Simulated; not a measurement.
# TlInSe$_{2}$ in the program, single run

The input file (plane waves):

```yaml
crystal:
  lattice:
    - [-4.098416, 4.098416, 3.464884]
    - [4.098416, -4.098416, 3.464884]
    - [4.098416, 4.098416, -3.464884]
  atoms:
    - { symbol: Tl, position: [0.25, 0.25, 0.0] }
    - { symbol: Tl, position: [0.75, 0.75, 0.0] }
    - { symbol: In, position: [0.75, 0.25, 0.5] }
    - { symbol: In, position: [0.25, 0.75, 0.5] }
    - { symbol: Se, position: [0.6813, 0.1813, 0.8626] }
    - { symbol: Se, position: [0.1813, 0.3187, 0.5] }
    - { symbol: Se, position: [0.3187, 0.8187, 0.1374] }
    - { symbol: Se, position: [0.8187, 0.6813, 0.5] }
  symmetry: { detect: false }
kpoints:
  mp_grid: { grid: [4, 4, 4], shift: [0, 0, 0] }
magnetization:
  spin_polarized: false
scf:
  occupations: { method: gaussian, width: 0.1694 }
  eigensolver: { kind: davidson }
hamiltonian:
  pseudopotentials: { kind: paw }
  xc: r2scan
basis:
  ecutwfc: 500
output:
  forces: true
  stress: true
  eigenvalues: true
```

Launch command:

```bash
dft run input.yaml --threads 1 --pin off --max-ram 2560MiB --backend cpu --events-out ev --progress --plain --runs-dir out
```

Origin of the cell: a known structure type with other elements, at an estimated volume, so it need not be a known compound.

Output (shortened):

```
Pseudopotentials: kind: paw
Pseudopotential: Tl, paw, valence charge 13, recommended cutoff 500 eV (meta_gga), Tl.paw
Pseudopotential: In, paw, valence charge 13, recommended cutoff 500 eV (meta_gga), In.paw
Pseudopotential: Se, paw, valence charge 16, recommended cutoff 500 eV (meta_gga), Se.paw
Functional definition: r2SCAN
  exchange = r2scan_x(k0 = k0, k1 = k1, a1 = a1)
  correlation = r2scan_c
Crystal: 8 atoms, lattice volume = 232.799 Å³
Basis set: ecut = 500 eV, 5969 PW (Γ), exchange–correlation on 200×200×200 points (64 copies of the dense FFT grid, shifted against one another)
Bands: 70, of which v1, the nominal top of the filled ones, is band 58 counted from 1 (57 counted from 0)
Symmetry: 1 space group operations
[… 10 lines left out …]
Initial density: superposition of atomic densities (neutral atoms: chi_scale 0, normalization atom), corrected by the library's trained network
Functional: x = r2scan, c = r2scan; τ floored in thin density (d = 2e-4 eV/Å³)
SCF iter   1: F=—  HF=-56058.455114 eV  Δρ=7.00e-3  dr2=1.19e-1  dr2_τ=2.07e-2
SCF iter   2: F=—  HF=-56058.440851 eV  Δρ=2.94e-3  dr2=2.05e-2  dr2_τ=1.03e-3  defer=5
SCF iter   3: F=—  HF=-56058.440585 eV  Δρ=7.30e-4  dr2=1.37e-3  dr2_τ=3.39e-5
SCF iter   4: F=—  HF=-56058.440875 eV  Δρ=2.91e-4  dr2=1.43e-4  dr2_τ=1.13e-5
SCF iter   5: F=—  HF=-56058.440908 eV  Δρ=5.28e-5  dr2=5.36e-6  dr2_τ=4.39e-7
SCF iter   6: F=—  HF=-56058.440914 eV  Δρ=1.40e-5  dr2=3.52e-7  dr2_τ=1.94e-8
SCF iter   7: F=-56058.440914 eV  HF=-56058.440914 eV  Δρ=3.31e-6  dr2=2.53e-8  dr2_τ=6.86e-10
SCF 1 converged in 7 iterations: F = -56058.440914 eV  dr2 = 2.53e-8
SCF converged after 7 iterations
Free energy (F): -56058.440914 eV
Harris-Foulkes:  -56058.440914 eV  (|F-HF|=9.50e-9)
Internal energy: -56058.440913 eV  (E = F + TS)
E sigma→0 (E₀):  -56058.440914 eV
Entropy (-TS):   -0.000001 eV (-0.000 meV/atom)
Fermi energy:    7.744531 eV
--- Per-component energies (eV) ---
  E_band       = -1782.490459
  E_kinetic    = 1619.618910
  E_local      = -14521.768642  (includes V_loc(G=0)·N_el)
  E_nonlocal   = -1007.323147
  E_hartree    = 6684.574000
  E_xc         = -1229.868705
  E_vxc        = -945.105705  (∫ρ·V_xc dr)
  E_paw        = -36451.806115  (= ΣΔE_a)
  E_vpaw       = -356.206698  (= ΣTr[D̂ρ^β])
  E_aug_tail   = -0.000769  (compensation charges beyond the density's cutoff)
  E_vtau       = 59.158876  (kinetic-family band-sum trace: ∫τ·v_τ [+ j·A + Jᵃ·Aᵃ] dr)
  E_ewald      = -11148.817978
  E_core_change = -3.048467  (= ΣΔE_core)
  E_smearing   = -0.000001  (= −TS)
  Σ components = -56058.440914   (vs F -56058.440914, Δ=0.00e0)
--- Forces (eV/Å), atoms counted from 1 ---
  atom   1  Tl     0.000000     0.000000    -0.000000
  atom   2  Tl    -0.000000     0.000000     0.000000
  atom   3  In    -0.000001    -0.000001    -0.000005
  atom   4  In    -0.000000    -0.000002     0.000005
  atom   5  Se    -0.740217    -0.740216    -0.000000
  atom   6  Se     0.740219    -0.740217     0.000000
  atom   7  Se     0.740216     0.740215     0.000000
  atom   8  Se    -0.740216     0.740217     0.000000
  max |Σ_I F_I| component: 3.84e-6 eV/Å
--- Stress (GPa, compression-positive) ---
       -2.639344       0.000003       0.000000
        0.000003      -2.639344      -0.000000
        0.000000      -0.000000      -2.585788
  P = ⅓ Tr σ = -2.6215 GPa (-26.215 kbar)
```

Caveats: no spin-orbit coupling, though heavy elements are present; wide smearing.

Time: 68 s on 1 thread of Intel(R) Xeon(R) 6975P-C (Granite Rapids), on a shared host, peak memory 1.2 GiB, from the program's own first density.
